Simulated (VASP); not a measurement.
Runs of VASP 6.6.1 on AlN. The cell holds a slab with vacuum, 4 atoms: a = 3.121 Å, b = 3.121 Å, c = 17.500 Å, α = 90.00°, β = 90.00°, γ = 120.00°. The cell was built by a generator and needn't be a form met in nature.

```tsv
cell	gap on the mesh (eV)	largest force (eV/Å)
upper layer slid by (1/6, 2/6) of the cell	2.50	(a)
upper layer slid by (0/6, 1/6) of the cell	2.48	0.09
upper layer slid by (2/6, 1/6) of the cell	2.44	0.09
upper layer slid by (0/6, 0/6) of the cell	2.52	(b)
```

Alike in all rows: task single point; level PBE+D3(BJ); potentials or basis VASP PAW PBE potentials, release 64 (Al, N); no spin polarisation; k mesh 9 × 9 × 1; cutoff (eV) 520; smearing gaussian 0.05 eV.

Estimate the missing entries.

(a) 0.11; (b) 0.08.

A k mesh can miss the band edges.

Not every run made on this cell is shown here.

Time and hardware: 4 timed runs behind this (PBE+D3(BJ) single point; inputs of 4 atoms) needed 61 s to 3.1 min of wall time each, on one MPI rank of AMD EPYC 7R13 (Zen 3). Launch command: `mpirun -np 1 vasp_std > vasp.out`. The hosts were shared with other jobs.
